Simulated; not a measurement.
## ThPb3: single run

Run with:

```bash
dft run input.yaml --threads 1 --pin off --max-ram 2560MiB --backend cpu --events-out ev --progress --plain --runs-dir out
```

input.yaml:

```yaml
crystal:
  lattice:
    - [4.896755, 0.0, 0.0]
    - [0.0, 4.896755, 0.0]
    - [0.0, 0.0, 4.896755]
  atoms:
    - { symbol: Pb, position: [0.0, 0.5, 0.5] }
    - { symbol: Pb, position: [0.5, 0.0, 0.5] }
    - { symbol: Pb, position: [0.5, 0.5, 0.0] }
    - { symbol: Th, position: [0.0, 0.0, 0.0] }
  symmetry: { tolerance: 0.0003 }
kpoints:
  mp_grid: { grid: [4, 4, 4], shift: [0, 0, 0] }
magnetization:
  spin_polarized: false
scf:
  occupations: { method: fermi_dirac }
  initial_density: { chi_scale: 0.0 }
hamiltonian:
  pseudopotentials: { kind: paw }
  xc: r2scan
basis:
  ecutwfc: 500
output:
  forces: true
  stress: true
  eigenvalues: true
```

Origin of the cell: a known structure type with other elements, at an estimated volume, so it need not be a known compound.

The smearing width isn't typed, so it takes its default of 0.1 eV.

Output (shortened):

```
Pseudopotentials: kind: paw
Pseudopotential: Pb, paw, valence charge 14, recommended cutoff 500 eV (meta_gga), Pb.paw
Pseudopotential: Th, paw, valence charge 12, recommended cutoff 500 eV (meta_gga), Th.paw
Functional definition: r2SCAN
  exchange = r2scan_x(k0 = k0, k1 = k1, a1 = a1)
  correlation = r2scan_c
Crystal: 4 atoms, lattice volume = 117.415 Å³
Basis set: ecut = 500 eV, 2945 PW (Γ), exchange–correlation on 144×144×144 points (64 copies of the dense FFT grid, shifted against one another)
Bands: 33, of which v1, the nominal top of the filled ones, is band 27 counted from 1 (26 counted from 0)
Symmetry: 48 space group operations
Space group: Pm-3m (ITA 221), of the structure as read, at distance tolerance 1.5e-3 Å
[… 8 lines left out …]
Initial density: superposition of atomic densities (chi_scale 0, normalization cell)
Functional: x = r2scan, c = r2scan; τ floored in thin density (d = 2e-4 eV/Å³)
SCF iter   1: F=—  HF=-49008.385672 eV  Δρ=2.04e-2  dr2=7.41e-1  dr2_τ=1.85e-2
SCF iter   2: F=—  HF=-49008.392912 eV  Δρ=1.30e-2  dr2=2.90e-1  dr2_τ=9.61e-3
SCF iter   3: F=—  HF=-49008.412354 eV  Δρ=3.49e-3  dr2=2.37e-2  dr2_τ=4.67e-4
SCF iter   4: F=—  HF=-49008.417500 eV  Δρ=1.33e-3  dr2=4.45e-3  dr2_τ=2.96e-4
SCF iter   5: F=—  HF=-49008.418763 eV  Δρ=4.86e-4  dr2=4.58e-4  dr2_τ=5.04e-6
SCF iter   6: F=—  HF=-49008.418963 eV  Δρ=1.42e-4  dr2=4.01e-5  dr2_τ=8.58e-7
SCF iter   7: F=—  HF=-49008.418984 eV  Δρ=4.03e-5  dr2=3.48e-6  dr2_τ=5.71e-8
SCF iter   8: F=—  HF=-49008.418985 eV  Δρ=7.59e-6  dr2=1.70e-7  dr2_τ=2.01e-9
SCF iter   9: F=-49008.418985 eV  HF=-49008.418985 eV  Δρ=1.78e-6  dr2=4.38e-9  dr2_τ=6.25e-11
SCF 1 converged in 9 iterations: F = -49008.418985 eV  dr2 = 4.38e-9
SCF converged after 9 iterations
Free energy (F): -49008.418985 eV
Harris-Foulkes:  -49008.418985 eV  (|F-HF|=4.05e-9)
Internal energy: -49008.289658 eV  (E = F + TS)
E sigma→0 (E₀):  -49008.354322 eV
Entropy (-TS):   -0.129328 eV (-32.332 meV/atom)
Fermi energy:    12.988270 eV
--- Per-component energies (eV) ---
  E_band       = -88.276748
  E_kinetic    = 1095.494480
  E_local      = -3304.704034  (includes V_loc(G=0)·N_el)
  E_nonlocal   = 1209.786681
  E_hartree    = 1292.489390
  E_xc         = -994.794774
  E_vxc        = -628.262459  (∫ρ·V_xc dr)
  E_paw        = -43385.297006  (= ΣΔE_a)
  E_vpaw       = -1087.568881  (= ΣTr[D̂ρ^β])
  E_aug_tail   = 0.000058  (compensation charges beyond the density's cutoff)
  E_vtau       = 41.996314  (kinetic-family band-sum trace: ∫τ·v_τ [+ j·A + Jᵃ·Aᵃ] dr)
  E_ewald      = -4924.308761
  E_core_change = 3.044306  (= ΣΔE_core)
  E_smearing   = -0.129328  (= −TS)
  Σ components = -49008.418985   (vs F -49008.418985, Δ=0.00e0)
--- Forces (eV/Å), atoms counted from 1 ---
  atom   1  Pb     0.000000     0.000000    -0.000000
  atom   2  Pb    -0.000000    -0.000000     0.000000
  atom   3  Pb     0.000000    -0.000000    -0.000000
  atom   4  Th    -0.000000     0.000000     0.000000
  max |Σ_I F_I| component: 0.0 eV/Å
--- Stress (GPa, compression-positive) ---
        0.262596       0.000000       0.000000
        0.000000       0.262596       0.000000
        0.000000       0.000000       0.262596
  P = ⅓ Tr σ = 0.2626 GPa (2.626 kbar)
```

Caveats: no spin-orbit coupling, though heavy elements are present; the k mesh is coarse if the cell is a metal.

Time: 4.1 s of wall time on 1 CPU thread(s) of a shared host, from the program's own first density.
